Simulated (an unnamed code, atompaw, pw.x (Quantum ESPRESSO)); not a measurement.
## pw.x on bcc Cr: one setting changed

Potential: PAW, atompaw 4.2.0.5, PBEsol; core [Ne], reference 3s2 3p6 3d5 4s1 4p0; waves: 3s (bound): rc 1.30 bohr; 4s (bound): rc 1.60 bohr; 3p (bound): rc 1.15 bohr; 4p (bound, empty): rc 1.55 bohr; 3d (bound): rc 1.60 bohr; 3d channel at 0.2 Ry: rc 1.60 bohr; local part: bessel scheme, radius 1.40 bohr; core correction: smooth core density matched at 1.35 bohr; augmentation: besselshape compensation charge, radius 1.35 bohr; PAW radius 1.60 bohr; waves and projectors: custom rrkj vanderbiltortho.

The reference run (k-mesh 16³, cutoffs 135/900 Ry, Fermi–Dirac 0.01 Ry, mixing_beta 0.4, conv_thr 1e-9, no spin) gives -0.16 GPa at 11.177 Å³/atom, where all-electron LAPW gives -0.61 GPa. This run, with its own iteration cap, changes ecutwfc to 8, a wrong or extreme entry chosen on purpose.

```
&control
  calculation='scf', prefix='x', pseudo_dir='./', outdir='./tmp', tstress=.true., disk_io='none'
/
&system
  ibrav=0, nat=1, ntyp=1, ecutwfc=8, ecutrho=900, nbnd=15,
  occupations='smearing', smearing='fd', degauss=0.01
/
&electrons
  conv_thr=1e-09, mixing_beta=0.4, electron_maxstep=70
/
ATOMIC_SPECIES
Cr 1.0 Cr.UPF
CELL_PARAMETERS angstrom
  -1.40849428 1.40849428 1.40849428
  1.40849428 -1.40849428 1.40849428
  1.40849428 1.40849428 -1.40849428
ATOMIC_POSITIONS crystal
Cr 0.0000 0.0000 0.0000
K_POINTS automatic
16 16 16 0 0 0
```

```bash
pw.x < Cr.scf.in > Cr.scf.out
```

Problem. How does the run end?

Solution. It stops with "memory_report: more bands than PWs!".

```
Message from routine setup:
     using ibrav=0 with symmetry is DISCOURAGED, use correct ibrav instead
     lattice parameter (alat)  =       4.6101  a.u.
     unit-cell volume          =      75.4261 (a.u.)^3
     number of electrons       =        14.00
     number of Kohn-Sham states=           15
     kinetic-energy cutoff     =       8.0000  Ry
     charge density cutoff     =     900.0000  Ry
     scf convergence threshold =      1.0E-09
     Exchange-correlation= SLA PW PSX PSC
     number of k points=   145  Fermi-Dirac smearing, width (Ry)=  0.0100
     Error in routine memory_report (1):
     more bands than PWs!
```

The run took about 0.7 s on one core of a shared host (AMD EPYC 9R14, 96 threads, 370 GiB, load 28).

The version of Quantum ESPRESSO was 7.5.
